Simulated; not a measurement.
SbSCl (Janus 1T monolayer), relaxed with r2SCAN. In-plane lattice: a = 3.917 Å, b = 3.917 Å, γ = 120.0°; thickness between the outer nuclei 3.15 Å. Sb has 3 S at 2.66 Å and 3 Cl at 2.86 Å; S has 3 Sb at 2.66 Å; Cl has 3 Sb at 2.86 Å.

```cif
data_structure
_symmetry_space_group_name_H-M 'P 1'
_symmetry_Int_Tables_number 1
_cell_length_a 3.9165
_cell_length_b 3.9165
_cell_length_c 29.6064
_cell_angle_alpha 90.000
_cell_angle_beta 90.000
_cell_angle_gamma 120.000
_cell_volume 393.30
loop_
_atom_site_label
_atom_site_type_symbol
_atom_site_fract_x
_atom_site_fract_y
_atom_site_fract_z
_atom_site_occupancy
Sb1 Sb 0.00000 0.00000 0.30781 1
S1 S 0.33333 0.66667 0.35530 1
Cl1 Cl 0.66667 0.33333 0.24885 1
```
Periodic in the plane only; c spans the vacuum.

4 runs of the program on this cell differ in the functional (and in the settings that go with it). Levels are in eV from each run's valence top; v1 is the last filled band, c1 the first empty one.

Run A, mean stress -0.3 N/m (compression positive):

| point | v4 | v3 | v2 | v1 | c1 | c2 |
| --- | --- | --- | --- | --- | --- | --- |
| Γ | -2.55 | -1.84 | -1.84 | -0.46 | 2.72 | 4.14 |
| M | -3.67 | -2.18 | -2.17 | -0.94 | 3.74 | 5.36 |
| K | -4.36 | -2.51 | -2.13 | -0.32 | 4.86 | 5.42 |
| K–Γ (0.66) | -2.72 | -2.17 | -2.12 | 0.00 | 3.77 | 4.23 |

Run B, mean stress -0.6 N/m (compression positive):

| point | v4 | v3 | v2 | v1 | c1 | c2 |
| --- | --- | --- | --- | --- | --- | --- |
| Γ | -2.66 | -1.95 | -1.95 | -0.45 | 2.88 | 4.24 |
| M | -3.79 | -2.28 | -2.28 | -0.96 | 3.89 | 5.50 |
| K | -4.50 | -2.63 | -2.24 | -0.33 | 5.03 | 5.61 |
| K–Γ (0.66) | -2.83 | -2.28 | -2.23 | 0.00 | 3.92 | 4.37 |

Run C, mean stress -1.6 N/m (compression positive):

| point | v4 | v3 | v2 | v1 | c1 | c2 |
| --- | --- | --- | --- | --- | --- | --- |
| Γ | -2.06 | -1.51 | -1.51 | -0.48 | 1.28 | 2.69 |
| M | -3.15 | -1.75 | -1.75 | -0.85 | 2.28 | 3.80 |
| K | -3.80 | -2.08 | -1.70 | -0.26 | 3.33 | 3.81 |
| K–Γ (0.66) | -2.24 | -1.76 | -1.74 | 0.00 | 2.30 | 2.75 |

Run D, mean stress 0.0 N/m (compression positive):

| point | v4 | v3 | v2 | v1 | c1 | c2 |
| --- | --- | --- | --- | --- | --- | --- |
| Γ | -2.29 | -1.74 | -1.74 | -0.44 | 1.66 | 2.94 |
| M | -3.35 | -1.98 | -1.96 | -0.84 | 2.61 | 4.09 |
| K | -4.01 | -2.31 | -1.91 | -0.26 | 3.65 | 4.19 |
| K–Γ (0.66) | -2.45 | -1.98 | -1.96 | 0.00 | 2.64 | 3.07 |

Question: Match the runs to LDA, r2SCAN, PBE0, r2SCAN0.

Answer: A is PBE0, B is r2SCAN0, C is LDA, D is r2SCAN. In order of the gap: LDA 1.28, r2SCAN 1.66, PBE0 2.72, r2SCAN0 2.88 eV. The stress vanishes for r2SCAN, which relaxed the cell.

All values are calculated for a non-magnetic cell, which may be hypothetical.

Spin-orbit coupling is left out, which matters wherever the heavy atoms make up the band edges.

The program warns that its thresholds are loose for a hybrid's stress.

Where an edge lies off the special points, it is a point of the mesh or the k point where a search put PBE's edge or least direct gap, reused for the other functionals, whose own edges may lie a little apart.

The meshes of the hybrids are coarse, so their gaps aren't converged to the digits shown.

Wall times with 3 atoms in the input: LDA single point, 6.9 s on 2 threads; PBE band structure, 9 s on 2 threads; r2SCAN relaxation, 10 s on one NVIDIA H100 GPU, with 2 threads; PBE relaxation, 11 s on one NVIDIA H100 GPU, with 2 threads; r2SCAN single point, 18 s on 2 threads; PBE0 single point, 27 s on one NVIDIA H100 GPU, with 2 threads; r2SCAN0 single point, 46 s on one NVIDIA H100 GPU, with 2 threads. They ran on 2 threads of AMD EPYC 7R13 (Zen 3), plus one NVIDIA H100 GPU for 4 of the runs. Each time covers all that its run computed. The hosts were shared, and the program was a development build.
